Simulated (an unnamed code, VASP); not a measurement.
**Si: VASP beside the unnamed code**

```
Si
1.0
     0.00000    2.72199    2.72199
     2.72199    0.00000    2.72199
     2.72199    2.72199    0.00000
Si
2
Cartesian
  0.0000 0.0000 0.0000
  1.3610 1.3610 1.3610
```

Alike in both runs: task single point; functional r2SCAN; k mesh 8 × 8 × 8; occupations gaussian, width 0.02 eV; no spin polarisation.

|  | VASP | unnamed code |
| --- | --- | --- |
| version | VASP 6.6.1 | unnamed code |
| potentials or method | VASP PAW PBE potentials, release 64 (Si) | scalar-relativistic, plane waves, PAW |
| plane-wave cutoff (eV) | 520 | 500 |
| valence electrons in the cell | 8 | 8 |

```csv
,VASP,unnamed code,unnamed code less VASP
gap on the k mesh at the Fermi level (eV),0.83,0.81,-0.014
least direct gap on the mesh (eV),2.75,2.74,-0.017
pressure (GPa),-0.2,0.0,+0.22
```

Caveats: the PAW data sets were made with another functional, which shifts forces and pressure a little (VASP). r2SCAN opens gaps a little over a GGA but as a rule still falls short of measured ones. A k mesh can miss the band edges.

How long it took:

- unnamed code: 0.73 s of wall time on 4 threads of an Intel Xeon 6975P-C (Granite Rapids), started by `dft run input.yaml --threads 4 --pin off --max-ram 10240MiB --backend cpu --events-out ev --progress --plain --runs-dir out`.

Each time is that of a single run on a shared host, so it is rough. A run may also have computed things that aren't shown. The unnamed code was a development build. These times show the scale of the cost.
